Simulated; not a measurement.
Method: DFT PBE, scalar-relativistic, plane waves, PAW. All cells share a 420 eV cutoff and Γ-centred k meshes spaced at most about 0.3 Å⁻¹ (about 0.25 or finer for metals, 2π included). No spin polarisation.

These are static total energies at zero pressure.

**Question.** Which of these relaxed structures of Tl4Te is the lowest in energy?
A. Space group R-3m (No. 166), trigonal, a = 5.665 Å, c = 18.496 Å. Around Tl on its first site lie 3 Te at 3.46 Å and 11 Tl at 3.74–4.09 Å; Tl on its second site has 1 Te at 3.22 Å, 3 Tl at 3.28 Å, 6 Tl at 3.74–3.87 Å and 1 Tl at 4.09 Å; around Te lie 2 Tl at 3.22 Å and 6 Tl at 3.46 Å.
B. Space group P-6m2 (No. 187), hexagonal, a = 4.189 Å, c = 12.199 Å. Tl on its first site is surrounded by 3 Te at 3.17 Å and 3 Tl at 3.47 Å; around Tl on its second site lie 1 Tl at 3.14 Å and 3 Tl at 3.47 Å; around Te lie 6 Tl at 3.17 Å.

**Answer.** A. The other, B, lies 124 meV/atom higher. Counting Tl atoms around Te (those within 1.25 times the shortest such distance or 1.15 times the sum of covalent radii): A has Te 8; B has Te 6. Both come from invented guesses.

These runs have no spin–orbit coupling, which can matter for Te and Tl. Cells relaxed within their symmetry can be saddle points. Some candidate types were left out of the draw beforehand, so a known form may be missing.
